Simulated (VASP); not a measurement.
Crystal: SiTe2.

```
Si Te
1.0
     0.00000    3.16098    3.16098
     3.16098    0.00000    3.16098
     3.16098    3.16098    0.00000
Si Te
1 2
Direct
  0.00000 0.00000 0.00000
  0.25000 0.25000 0.25000
  0.75000 0.75000 0.75000
```

The cell was built by a generator and needn't be a form met in nature.

- Program: VASP 6.6.1
- Task: relaxation of cell and atoms
- Functional: PBE
- Potentials or basis: VASP PAW PBE potentials, release 64 (Si, Te)
- Cutoff: 600 eV
- k mesh: 6 × 6 × 6
- Occupations: fermi-dirac, width 0.02 eV
- Spin: no spin polarisation

At the start: pressure 25.2 GPa; volume 21.06 Å³/atom.

**Question.** Where does the relaxation end?

**Answer.** Over 5 steps the energy falls by 412.6 meV/atom and the volume is 27.98 Å³/atom (+32.9 %); space group Fm-3m (No. 225, to 0.05 Å).

Step by step:
| step | energy change (eV) | largest force (eV/Å) | pressure (GPa) | volume (Å³) |
| --- | --- | --- | --- | --- |
| 1 | 0.0000 | 0.0000 | 25.20 | 63.17 |
| 2 | -0.9813 | 0.0000 | -4.96 | 98.53 |
| 3 | -1.2377 | 0.0000 | 0.18 | 83.57 |
| 4 | -1.2379 | 0.0000 | -0.04 | 84.02 |
| 5 | -1.2379 | 0.0000 | 0.00 | 83.93 |

Final structure:
```cif
data_structure
_symmetry_space_group_name_H-M 'P 1'
_symmetry_Int_Tables_number 1
_cell_length_a 4.9145
_cell_length_b 4.9145
_cell_length_c 4.9145
_cell_angle_alpha 60.000
_cell_angle_beta 60.000
_cell_angle_gamma 60.000
_cell_volume 83.93
loop_
_atom_site_label
_atom_site_type_symbol
_atom_site_fract_x
_atom_site_fract_y
_atom_site_fract_z
_atom_site_occupancy
Si1 Si 0.00000 0.00000 0.00000 1
Te1 Te 0.25000 0.25000 0.25000 1
Te2 Te 0.75000 0.75000 0.75000 1
```

Caveat: the volume moved by over 15 % at a fixed basis, so the end points are rough.

Timing: the PBE cell relaxation behind this (3 atoms in its input) took 81 s of wall time on one MPI rank of Intel Xeon Platinum 8259CL (Skylake/Cascade Lake). Command: `mpirun -np 1 vasp_std > vasp.out`. The host was shared with other jobs, which can slow a run.
